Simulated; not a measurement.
The calculation used DFT PBE, scalar-relativistic, plane waves, PAW. All cells share a 420 eV cutoff and Γ-centred k meshes spaced at most about 0.3 Å⁻¹ (about 0.25 or finer for metals, 2π included). No spin polarisation.

All energies are static (0 K, no zero-point motion).

Two relaxed structures of In6GeO:

A.

Space group Cm (No. 8). a = 7.106 Å, b = 10.615 Å, c = 6.299 Å, α = 90.00°, β = 123.51°, γ = 90.00°
```
atom  site  symmetry       x       y       z
  In    2a         m  0.1243  0.0000  0.6984
  In    2a         m  0.5392  0.0000  0.3717
  In    4b         1  0.1720  0.6694  0.9616
  In    4b         1  0.7250  0.7277  0.4558
  Ge    2a         m  0.0478  0.0000  0.1033
   O    2a         m  0.4987  0.0000  0.9931
```

B.

Space group P-31m (No. 162). a = 5.810 Å, b = 5.810 Å, c = 6.999 Å, α = 90.00°, β = 90.00°, γ = 120.00°
| atom | site | symmetry | x | y | z |
| --- | --- | --- | --- | --- | --- |
| In | 6k | ..m | 0.3468 | 0.0000 | 0.2094 |
| Ge | 1b | -3.m | 0.0000 | 0.0000 | 0.5000 |
| O | 1a | -3.m | 0.0000 | 0.0000 | 0.0000 |

Problem. Which would you expect to be lower, and how large is the difference?

Solution. A is lower, by 53 meV/atom. A has space group Cm (No. 8), 24.8 Å³/atom and no gap on its mesh; B has space group P-31m (No. 162), 25.6 Å³/atom and no gap. Counting Ge or In atoms around O (for each partner element, those within 1.25 times its shortest distance or 1.15 times the sum of covalent radii, where it is the nearest in units of that sum or under 1.3; the shortest distance is added where it is long for a bond), A has O 4 and B has O 6 from 2.5 Å. The denser one is the lower, and pressure would at first widen the difference. In A, In on a site of symmetry m is surrounded by 1 O at 2.25 Å, 1 Ge at 2.89 Å, 2 In at 3.15 Å, 8 In at 3.47–3.82 Å and 1 Ge at 3.48 Å; Ge is surrounded by 6 In at 2.89–3.04 Å; O has 4 In at 2.24–2.25 Å, 2 Ge at 3.57–3.63 Å and 4 In at 3.72–3.78 Å; 3 more sites not described. In B, In has 1 O at 2.49 Å and 1 Ge at 2.86 Å; around Ge lie 6 In at 2.86 Å and 2 O at 3.50 Å; O is surrounded by 6 In at 2.49 Å and 2 Ge at 3.50 Å. Origin: A, invented, then shaken at random and relaxed again; B, invented.

Cells relaxed within their symmetry can be saddle points.
